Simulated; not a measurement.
What a trial cell of Co3C relaxes into

Method: DFT PBE, scalar-relativistic, plane waves, PAW. Cutoff 420 eV, Γ-centred k mesh, Gaussian smearing, collinear spin, first started from parallel moments.

This is the end of a relaxation of cell and atoms.

```yaml
crystal:
  lattice:
    - [0.00000, 2.66866, 2.66866]
    - [2.66866, 0.00000, 2.66866]
    - [2.66866, 2.66866, 0.00000]
  atoms:
    - { symbol: Co, position: [0.50000, 0.50000, 0.50000] }
    - { symbol: Co, position: [0.25000, 0.25000, 0.25000] }
    - { symbol: Co, position: [0.75000, 0.75000, 0.75000] }
    - { symbol: C, position: [0.00000, 0.00000, 0.00000] }
```

The zero of energy is the elements' standard structures at the same level; no fitted shifts are applied.

Task: What space group does it have?

Result: Fm-3m (No. 225). Conventional cell: a = 5.337 Å. Co on Wyckoff site b (1 atom of the primitive cell) is coordinated by 8 Co at 2.31 Å and 6 C at 2.67 Å; Co on Wyckoff site c (2 atoms of the primitive cell) has 4 C at 2.31 Å, 4 Co at 2.31 Å and 6 Co at 2.67 Å; C is coordinated by 8 Co at 2.31 Å and 6 Co at 2.67 Å.

Task: How far does it lie from the elements in energy?

Result: 0.93 eV/atom.

Task: Is it a metal?

Result: Yes, bands cross the Fermi level on the 16×16×16 mesh.

Task: What net moment does it keep?

Result: 1.10 μB per atom, with site moments up to 1.57 μB.

The final run used a 16×16×16 mesh on its 4-atom cell and 0.10 eV smearing. The k mesh leaves about 4 meV/atom of noise in metals. The cell came from a trial start, so Co3C may not exist in this structure.

Cost: 3 runs of about 3.1 core-minutes in all, on Arm Neoverse V1 (shared hosts).